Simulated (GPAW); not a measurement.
Input of a GPAW 26.7.0 run:

run.py

```python
from ase import Atoms
from ase.filters import FrechetCellFilter
from ase.io import write
from ase.optimize import BFGS
from gpaw import GPAW, PW, setup_paths

setup_paths.insert(0, '.')

atoms = Atoms(['B', 'As'],
              cell=[[2.93437, 0.0, 0.0],
                    [0.0, 2.93437, 0.0],
                    [0.0, 0.0, 2.93437]],
              scaled_positions=[[0.5, 0.5, 0.5],
                                [0.0, 0.0, 0.0]],
              pbc=True)

calc = GPAW(mode=PW(800),
            xc='PBEsol',
            kpts={'size': (9, 9, 9), 'gamma': True},
            occupations={'name': 'fermi-dirac', 'width': 0.05},
            nbands=11,
            convergence={'density': 1e-05, 'forces': 0.0001},
            maxiter=150,
            txt='gpaw.txt')
atoms.calc = calc
opt = BFGS(FrechetCellFilter(atoms), trajectory='relax.traj', logfile='-')
done = opt.run(fmax=0.02, steps=60)
calc.write('gs.gpw')
write('result.traj', atoms)
print('Converged:', done)
print('Cell:', atoms.cell.cellpar().round(4))
print('Volume:', round(atoms.get_volume(), 4))
print(atoms.get_scaled_positions().round(5))
```

Potentials or basis: PAW data sets generated in the run's folder for this functional, pw.

Command:

```console
$ gpaw-setup -f PBEsol As B
$ OMP_NUM_THREADS=1 python run.py
```

(1) What does it give for the relaxed volume?

(2) Estimate the relaxed cell.

(3) What does it give for the band gap on the k mesh?

(4) What does it give for the space group after relaxing (to 0.05 Å)?

## Answers

(1) 12.18 Å³/atom.

(2) a = 2.899 Å, b = 2.899 Å, c = 2.899 Å, α = 90.00°, β = 90.00°, γ = 90.00°.

(3) none (metal or under the smearing width).

(4) Pm-3m (No. 221).

Caveat: the real-space grid changes only in steps as the cell moves.

Cost: the PBEsol cell relaxation behind this (2 atoms in its input) needed 21 s of wall time on one thread of Arm Neoverse V1. The host was shared with other jobs.
